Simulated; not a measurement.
## What a trial cell of FeSb₂ relaxes into

Computed with DFT PBE, scalar-relativistic, plane waves, PAW. Cutoff 420 eV, Γ-centred k mesh, Gaussian smearing, collinear spin, first started from parallel moments.

FeSb₂ was placed on the CaC2 structure type (I4/mmm, No. 139), with Fe in place of Ca, Sb in place of C, at a guessed volume.

```xyz
3
Lattice="-2.1136 2.1136 3.4665 2.1136 -2.1136 3.4665 2.1136 2.1136 -3.4665" Properties=species:S:1:pos:R:3 pbc="T T T"
Fe    0.0000    0.0000    0.0000
Sb    0.0000    0.0000    4.1112
Sb    0.0000    0.0000    2.8217
```

Cell and atoms relax at zero pressure; the relaxation can't lower the symmetry of the start. After a coarse first stage the cell is made exact in the group found at 0.06 Å.

Formation energies are uncorrected and refer to the elements' standard structures at the same level.

Problem. Describe the relaxed structure.

Solution. It keeps I4/mmm (No. 139), but not the shape of the type it started on. Conventional cell: a = 3.170 Å, c = 12.838 Å. Fe has 8 Sb at 2.75 Å and 4 Fe at 3.17 Å; around Sb lie 4 Fe at 2.75 Å and 5 Sb at 3.17–3.18 Å.

```
Fe Sb
1.0
    -1.58475    1.58475    6.41904
     1.58475   -1.58475    6.41904
     1.58475    1.58475   -6.41904
Fe Sb
1 2
Direct
  0.00000 0.00000 0.00000
  0.62393 0.62393 0.00000
  0.37607 0.37607 0.00000
```

Problem. What are its volume, energy, gap and moment?

Solution. The volume per atom is 21.5 Å³ and the density is 7.7 g/cm³. The energy over the elements is 0.15 eV/atom, the gap on the 20×20×20 mesh is 0 eV (a metal) and the net moment per atom is 0.42 μB. The largest site moment is 1.42 μB.

The final run used a 20×20×20 mesh on its 3-atom cell and 0.10 eV smearing. The k mesh leaves about 4 meV/atom of noise in metals. Weakly bound directions are ill-defined at this level, which has no dispersion term. Spin–orbit coupling is left out. A structure relaxed within its symmetry needn't be a true minimum. The steps took roughly 24 core-minutes in all.